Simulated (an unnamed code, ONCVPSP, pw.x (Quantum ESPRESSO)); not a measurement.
**From atom to crystal: ONCV potential for tin (Sn)**

- Element: tin
- Generator: ONCVPSP 4.0.1.1 (patched build)
- Type: optimised norm-conserving Vanderbilt (ONCV)
- Functional: PBE
- Relativity: scalar-relativistic
- Frozen core: [Kr] 4d10
- Valence charge: 4
- Reference configuration: 5s2 5p2
- Partial waves: 5s: rc 2.20 bohr, ncon 4, nbas 8, qcut 2.6 1/bohr, 2 projectors, debl 3.1 Ha; 5p: rc 1.85 bohr, ncon 4, nbas 8, qcut 3.7 1/bohr, local; d scattering state at 0.41 Ha: rc 2.30 bohr, ncon 3, nbas 7, qcut 3.8 1/bohr, 2 projectors, debl 1.4 Ha
- Local potential: the p channel
- Core correction: none

Crystal test: bcc Sn in pw.x 7.5, no spin, 12³ k-points, Fermi–Dirac smearing 0.01 Ry, cutoffs 130/520 Ry. The lattice is a test structure that the element need not adopt, and mesh and smearing are coarse.

pw.x input:

```
&control
  calculation='scf', prefix='x', pseudo_dir='./', outdir='./tmp', tstress=.true., disk_io='none'
/
&system
  ibrav=0, nat=1, ntyp=1, ecutwfc=130, ecutrho=520, nbnd=9,
  occupations='smearing', smearing='fd', degauss=0.01
/
&electrons
  conv_thr=1e-09, mixing_beta=0.4, electron_maxstep=70
/
ATOMIC_SPECIES
Sn 1.0 Sn.UPF
CELL_PARAMETERS angstrom
  -1.90809107 1.90809107 1.90809107
  1.90809107 -1.90809107 1.90809107
  1.90809107 1.90809107 -1.90809107
ATOMIC_POSITIONS crystal
Sn 0.0000 0.0000 0.0000
K_POINTS automatic
12 12 12 0 0 0
```

```bash
pw.x < Sn.scf.in > Sn.scf.out
```

How does the run end?

It converges; the pressure is -890.00 GPa against -0.26 GPa from all-electron LAPW. The pseudo pressure rises with volume over the whole range, a mechanical instability. Note: ghosts flagged at negative energy: d at -90.0 eV; GHOST(+) flags only above 600 eV. A true bound ghost makes a file unfit for plane-wave use. A pressure error of this size marks a broken potential; the numbers have no physical meaning. The log shows:

```
     number of k points=    72  Fermi-Dirac smearing, width (Ry)=  0.0100
     iteration #  1     ecut=   130.00 Ry     beta= 0.40
     total energy              =     -36.42402400 Ry
     estimated scf accuracy    <       1.49358808 Ry
     iteration #  2     ecut=   130.00 Ry     beta= 0.40
     total energy              =     -36.16980235 Ry
     estimated scf accuracy    <       0.53152254 Ry
     iteration #  3     ecut=   130.00 Ry     beta= 0.40
     negative rho (up, down):  2.357E-01 0.000E+00
     total energy              =     -36.24654511 Ry
     estimated scf accuracy    <       0.01545902 Ry
     iteration #  4     ecut=   130.00 Ry     beta= 0.40
     negative rho (up, down):  3.244E-04 0.000E+00
     total energy              =     -36.24334310 Ry
     estimated scf accuracy    <       0.06092111 Ry
     [... 4 iterations left out ...]
     iteration #  9     ecut=   130.00 Ry     beta= 0.40
     total energy              =     -36.25642829 Ry
     estimated scf accuracy    <       0.00002236 Ry
     iteration # 10     ecut=   130.00 Ry     beta= 0.40
     total energy              =     -36.25642962 Ry
     estimated scf accuracy    <       0.00000013 Ry
     iteration # 11     ecut=   130.00 Ry     beta= 0.40
     total energy              =     -36.25642971 Ry
     estimated scf accuracy    <       0.00000002 Ry
     iteration # 12     ecut=   130.00 Ry     beta= 0.40
     the Fermi energy is   -92.4475 ev
!    total energy              =     -36.25642972 Ry
     estimated scf accuracy    <          4.0E-11 Ry
     smearing contrib. (-TS)   =      -0.03326112 Ry
     The total energy is F=E-TS. E is the sum of the following terms:
     one-electron contribution =     -25.99366313 Ry
     hartree contribution      =       2.09603192 Ry
     xc contribution           =      -4.25129214 Ry
     ewald contribution        =      -8.07424525 Ry
     convergence has been achieved in  12 iterations
          total   stress  (Ry/bohr**3)                   (kbar)     P=    -8899.95
     Message from routine punch:
     Nothing written, as per user request (disk_io='none')
```

One of the runs behind this, made with ONCVPSP, took 4.3 s of wall time on one thread of Arm Neoverse N1. Command: `oncvpsp.x < Sn.dat > Sn.out`. The machine was shared with other jobs, which can slow a run.
